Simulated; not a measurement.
# How far is PAW off for CdCl2?

```yaml
crystal:
  lattice:
    - [0.00000, 3.29362, 3.29362]
    - [3.29362, 0.00000, 3.29362]
    - [3.29362, 3.29362, 0.00000]
  atoms:
    - { symbol: Cd, position: [0.00000, 0.00000, 0.00000] }
    - { symbol: Cl, position: [0.25000, 0.25000, 0.25000] }
    - { symbol: Cl, position: [0.75000, 0.75000, 0.75000] }
```

Atom numbers follow the list: Cd1, Cl2, Cl3.

The conventional cell has a = 6.587 Å, b = 6.587 Å, c = 6.587 Å, α = 90.00°, β = 90.00°, γ = 90.00°. Around Cd (atom 1) lie 8 Cl at 2.85 Å. Cl (atom 2) is surrounded by 4 Cd at 2.85 Å.

The cell was built from the fluorite type and relaxed in the same program, and has space group Fm-3m; it needn't be a known or the stable phase.

All numbers are computed: DFT, PBE, PAW with the program's default frozen-core files, scalar-relativistic; DFT, PBE, all-electron PAW with datasets made for the crystal, scalar-relativistic; DFT, PBE, all-electron LAPW, scalar-relativistic.

For PAW: a Γ-centred 11×11×11 k mesh, Fermi–Dirac smearing of 0.03 eV, cutoff 420 eV, no spin polarisation. The crystal-made all-electron datasets (AE datasets) take a cutoff of 260 eV at this cell. LAPW targets a basis error of 1 meV/atom. The runs share mesh, smearing and spin set-up. Plane-wave (PAW) pressures include the program's estimate of the Pulay term.

Stress and pressure are positive in compression.

Levels count from the top of the valence band.

| quantity | PAW | AE datasets | LAPW |
| --- | --- | --- | --- |
| pressure (GPa) | 0.05 | 0.05 | 0.04 |
| band gap (eV) | 1.436 | 1.437 | 1.437 |
| highest filled level at Γ (eV) | -0.832 | -0.832 | -0.832 |
| lowest empty level at Γ (eV) | 1.436 | 1.437 | 1.437 |
| highest filled level at L (eV) | -1.287 | -1.287 | -1.287 |
| lowest empty level at L (eV) | 3.844 | 3.844 | 3.845 |
| highest filled level at X (eV) | -0.067 | -0.067 | -0.067 |
| lowest empty level at X (eV) | 2.996 | 2.996 | 2.996 |

PAW's pressure differs from the LAPW value by about 0.01 GPa or less.

Cost: 3 timed runs behind this (inputs of 3 atoms) needed 18 to 31 s of wall time each, on one thread (processor not recorded). The program was a development build.
